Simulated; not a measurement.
Input and output of a single-point calculation on AlBP2 as one 8-atom ordering (I-42d) on the zincblende lattice (HSE06). The cell was relaxed beforehand with r2SCAN.

The input:
```yaml
crystal:
  lattice:
    - [-2.5438907099, 2.5438907099, 4.8513566524]
    - [2.5438907099, -2.5438907099, 4.8513566524]
    - [2.5438907099, 2.5438907099, -4.8513566524]
  atoms:
    - { symbol: B, position: [0.0, 0.0, 0.0] }
    - { symbol: P, position: [0.375, 0.3180670455, 0.4430670455] }
    - { symbol: B, position: [0.75, 0.25, 0.5] }
    - { symbol: P, position: [0.0680670455, 0.625, -0.0569329545] }
    - { symbol: Al, position: [0.5, 0.5, 0.0] }
    - { symbol: P, position: [0.875, 0.9319329545, 0.5569329545] }
    - { symbol: Al, position: [0.25, 0.75, 0.5] }
    - { symbol: P, position: [0.6819329545, 0.125, 0.0569329545] }
kpoints:
  mp_grid: { grid: [4, 4, 4] }
  band_path:
    path:
      - [0.0, 0.0, 0.0]
      - [0.0, 0.0, 0.5]
      - [0.25, 0.25, 0.25]
      - [0.0, 0.5, 0.0]
      - [0.5, 0.5, -0.5]
      - [0.318740154, 0.681259846, -0.318740154]
      - [-0.318740154, 0.318740154, 0.318740154]
      - [-0.1374803079, 0.1374803079, 0.5]
      - [0.5, 0.5, -0.1374803079]
    npoints: 1
hamiltonian:
  xc: hse06
scf:
  occupations: { method: fixed }
  n_extra_bands: 6
output:
  forces: true
  stress: true
  eigenvalues: true
```

Command: `dft run input.yaml --threads 4 --pin off --max-ram 6451MiB --backend cpu --events-out ev --progress --plain --runs-dir out`. It took 3.7 min on 4 threads of Intel(R) Xeon(R) Processor @ 2.50GHz (Skylake/Cascade Lake), on a shared host, load about 0.9 per core; peak host memory 1.8 GiB.

Problem. What will the output look like, and what does it show?

Solution. The log, with set-up remarks and timings taken out:
```
scf.n_extra_bands = 6 over 16 filled bands (N_el = 32.0): the run solves 22 bands
Pseudopotential: B, paw, valence charge 3, recommended cutoff 420 eV (normal)
Pseudopotential: P, paw, valence charge 5, recommended cutoff 420 eV (normal)
Pseudopotential: Al, paw, valence charge 3, recommended cutoff 420 eV (normal)
Functional definition: HSE06
Crystal: 8 atoms, lattice volume = 125.580 Å³
Basis set: ecut = 420 eV, 2449 PW (Γ)
Symmetry: 8 space group operations
Space group: I-42d (ITA 122)
k-points: 13 of 64 (time reversal used)
Exchange kernel: α = 0.2500, screened, ω = 0.2079 Å⁻¹, Wigner–Seitz truncation, v(0) = 1045.8947 eV·Å³, q-mesh 4×4×4
preconditioner: auto → none  [insulator: Δε(μ)=1.488 eV  ℏωp=18.7 eV]
hybrid outer 1: dexx = +1.344e-2 eV, tail = 7.70e-6 eV
hybrid outer 2: dexx = +4.217e-7 eV, tail = 3.97e-9 eV, Δε = 8.76e-4 eV, ΔF = 3.97e-3 eV/Å
Free energy (F): -4415.754191 eV
Fermi energy:    6.594456 eV
--- Forces (eV/Å), atoms counted from 1 ---
  atom   1  B       0.00000      0.00000      0.00000
  atom   2  P     -0.09694      0.00000      0.00000
  atom   3  B       0.00000      0.00000      0.00000
  atom   4  P       0.00000    -0.09694      0.00000
  atom   5  Al      0.00000      0.00000      0.00000
  atom   6  P       0.09694      0.00000      0.00000
  atom   7  Al      0.00000      0.00000      0.00000
  atom   8  P       0.00000      0.09694      0.00000
--- Stress (GPa, compression-positive) ---
       -0.781458       0.000000       0.000000
        0.000000      -0.781458       0.000000
        0.000000       0.000000      -0.960466
  P = ⅓ Tr σ = -0.8411 GPa (-8.411 kbar)
```
The trailing digits, and the zero of the energies, depend on the potentials and thresholds.

The file bands.tsv (bands near the Fermi energy, numbered from 0, rounded):
```tsv
# k_distance	band_11	band_12	band_13	band_14	band_15	band_16	band_17	band_18	band_19
# fermi_ev = 6.594456
# [0, 0, 0] at k_distance = 0.000000
# [0, 0, 0.5] at k_distance = 0.873246
# [0.25, 0.25, 0.25] at k_distance = 1.197031
# [0, 0.5, 0] at k_distance = 1.814509
# [0.5, 0.5, -0.5] at k_distance = 2.511728
# [0.318740154, 0.681259846, -0.318740154] at k_distance = 2.959424
# [-0.318740154, 0.318740154, 0.318740154] at k_distance = 3.690622
# [-0.1374803079, 0.1374803079, 0.5] at k_distance = 4.138318
# [0.5, 0.5, -0.1374803079] at k_distance = 4.869516
# levels_relative_to = fermi_ev
0.000	-2.969	-2.969	-0.024	0.000	0.000	1.537	2.328	4.342	4.342
0.873	-1.990	-1.325	-1.325	-0.989	-0.989	3.321	3.321	4.501	4.501
1.197	-2.594	-1.366	-1.366	-1.313	-1.313	3.795	3.795	4.151	4.151
1.815	-3.539	-2.294	-2.169	-1.492	-1.148	4.051	4.278	4.524	4.796
2.512	-2.830	-2.494	-2.494	-1.543	-1.543	2.323	2.323	2.501	2.501
2.959	-3.354	-2.510	-2.466	-1.303	-0.779	2.431	3.708	4.613	4.896
3.691	-3.354	-2.510	-2.466	-1.303	-0.779	2.431	3.708	4.613	4.896
4.138	-2.694	-1.471	-1.471	-1.164	-1.164	3.583	3.583	5.064	5.064
4.870	-2.694	-1.471	-1.471	-1.164	-1.164	3.583	3.583	5.064	5.064
```
In order the rows are Γ, X, P, N, M, S, S₀, R, G.

The HSE06 gap is direct at Γ: 1.54 eV. With the atoms held, the mean pressure is -0.8 GPa (compression positive). (The program warns that its thresholds are loose for a hybrid's stress.) The largest force is 0.10 eV/Å.

Note: simulated data, non-magnetic, for a generated structure that need not be the stable one.

The meshes of the hybrids are coarse, so their gaps aren't converged to the digits shown.
